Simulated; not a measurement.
## LiHg (CsCl type) from its elements: all-electron against pseudopotential results

```
CELL_PARAMETERS angstrom
3.33872 0.00000 0.00000
0.00000 3.33872 0.00000
0.00000 0.00000 3.33872
ATOMIC_POSITIONS crystal
Li 0.00000 0.00000 0.00000
Hg 0.50000 0.50000 0.50000
```

The cell comes from a relaxation on PAW files under the same functional, begun from a prototype that needn't be the stable phase.

Level of theory: DFT with PBE, scalar-relativistic, in the program; a Γ-centred 12×12×12 k mesh, Fermi–Dirac smearing of 0.05 eV, no spin polarisation. LAPW: all electrons, basis error target 0.5 meV/atom; PAW: frozen-core files, cutoff 420 eV; crystal datasets: all electrons, by PAW datasets that the program makes for each cell.

The elements are taken as Hg alpha-Hg, Li bcc, each relaxed on PAW files under the same functional and computed by the same method as the compound; zero-point and thermal terms are left out.

Spin–orbit coupling is left out, which matters for the heavy atoms.

Problem. What is the formation energy by LAPW, and how far do the other methods lie from it?

Solution. -0.385 eV/atom; PAW +0.3 meV/atom; crystal datasets 0.0 meV/atom. The compound is bound against these elements; other compounds of the system weren't compared.

Problem. Give the LAPW value for one formula unit in kJ/mol.

Solution. -0.385 eV/atom × 2 atoms × 96.485 kJ/(mol·eV) = -74.3 kJ/mol, at zero temperature and without zero-point motion.

Problem. What Bader charges does the PAW density give?

Solution. Li1 +0.85 e, Hg2 -0.85 e.

Timing: 3 timed runs behind this (inputs of 2 atoms) took 7.9 to 21 s of wall time each, on one thread of Arm Neoverse V1. Launch command: `dft run input.yaml --threads 1 --pin off --max-ram 2048MiB --backend cpu --events-out ev --progress --plain --runs-dir out`. The hosts were shared with other jobs. The program was a development build.
